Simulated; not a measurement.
**AcI3 (BiF3 type): other levels of theory at one geometry**

An exercise on one series of results from a longer session: the logs are not shown, and one member is left open.

Computed with an electronic-structure code (DFT at several levels, plane waves, PAW, unless a step's input says otherwise).

1 further run of the same task is left out (it didn't finish).

## Starting point

It takes space group Fm-3m (No. 225, cubic). The conventional cell has a = 8.357 Å, b = 8.357 Å, c = 8.357 Å, α = 90.00°, β = 90.00°, γ = 90.00°. Ac (site symmetry m-3m) is surrounded by 8 I at 3.62 Å. Around I (site symmetry m-3m) lie 8 I at 3.62 Å. I (site symmetry -43m) has 4 Ac at 3.62 Å and 4 I at 3.62 Å as nearest neighbours.

As a file:

```cif
data_structure
_symmetry_space_group_name_H-M 'Fm-3m'
_symmetry_Int_Tables_number 225
_cell_length_a 8.3569
_cell_length_b 8.3569
_cell_length_c 8.3569
_cell_angle_alpha 90.000
_cell_angle_beta 90.000
_cell_angle_gamma 90.000
_cell_volume 583.64
loop_
_atom_site_label
_atom_site_type_symbol
_atom_site_symmetry_multiplicity
_atom_site_Wyckoff_symbol
_atom_site_fract_x
_atom_site_fract_y
_atom_site_fract_z
_atom_site_occupancy
Ac1 Ac 4 a 0.00000 0.00000 0.00000 1
I1 I 4 b 0.50000 0.00000 0.00000 1
I2 I 8 c 0.25000 0.75000 0.75000 1
```

An earlier run at PBE left this cell at 36.477 Å³/atom and -0.02 GPa (8×8×8 mesh), gap on the mesh 1.62 eV.

Levels to run: PBE+SOC; r²SCAN; PBEsol; LDA. Hardware: 2 threads of an x86-64 CPU, shared host.

The first run:

input.yaml

```yaml
crystal:
  lattice:
    - [0.0, 4.1784695884, 4.1784695884]
    - [4.1784695884, 0.0, 4.1784695884]
    - [4.1784695884, 4.1784695884, 0.0]
  atoms:
    - { symbol: Ac, position: [0.0, 0.0, 0.0] }
    - { symbol: I, position: [0.5, 0.5, 0.5] }
    - { symbol: I, position: [0.25, 0.25, 0.25] }
    - { symbol: I, position: [0.75, 0.75, 0.75] }
basis:
  ecutwfc: 600
  ecutrho_ratio: 5
kpoints:
  mp_grid: { grid: [8, 8, 8] }
hamiltonian:
  xc: pbe
scf:
  occupations: { method: gaussian, width: 0.05 }
output:
  forces: true
  stress: true
  eigenvalues: true
  populations: true
  hubbard: { sites: [{ species: Ac, l: f }] }
  dos: { projected: true, de: 0.02 }
magnetization:
  noncollinear: true
  spin_orbit: true
```

Steps of the session up to this table: PBE+SOC; r²SCAN; PBEsol; LDA.

One table of the session follows, with a row left open; its other results are not shown here.

| level | gap on the mesh (eV) | pressure (GPa) |
| --- | --- | --- |
| PBE | 1.62 | 0.0 |
| LDA | 1.52 | -3.4 |
| PBEsol | 1.55 | -2.3 |
| PBE+SOC | ? | ? |
| r²SCAN | 1.98 | 0.2 |

Estimate the missing values for PBE+SOC.

As computed: gap on the mesh (eV): 1.45; pressure (GPa): 0.0. In the column «gap on the mesh (eV)» it is the lowest.

The pressure runs from -3.4 GPa (LDA) to 0.2 GPa (r²SCAN); a negative pressure means that level wants a smaller cell, a positive one a larger cell. The gap is widest with r²SCAN (1.98 eV) and narrowest with PBE+SOC (1.45 eV). Total energies of different levels have different zeros and can't be compared.

Wall-clock times with 4 atoms in the input: LDA single point, 14 s; PBEsol single point, 19 s; r2SCAN single point, 25 s; PBE single point, 56 s; PBE single point with spin-orbit coupling, 1.9 min. They ran on 2 threads (processor not recorded). This isn't a like-for-like benchmark. The program was a development build.
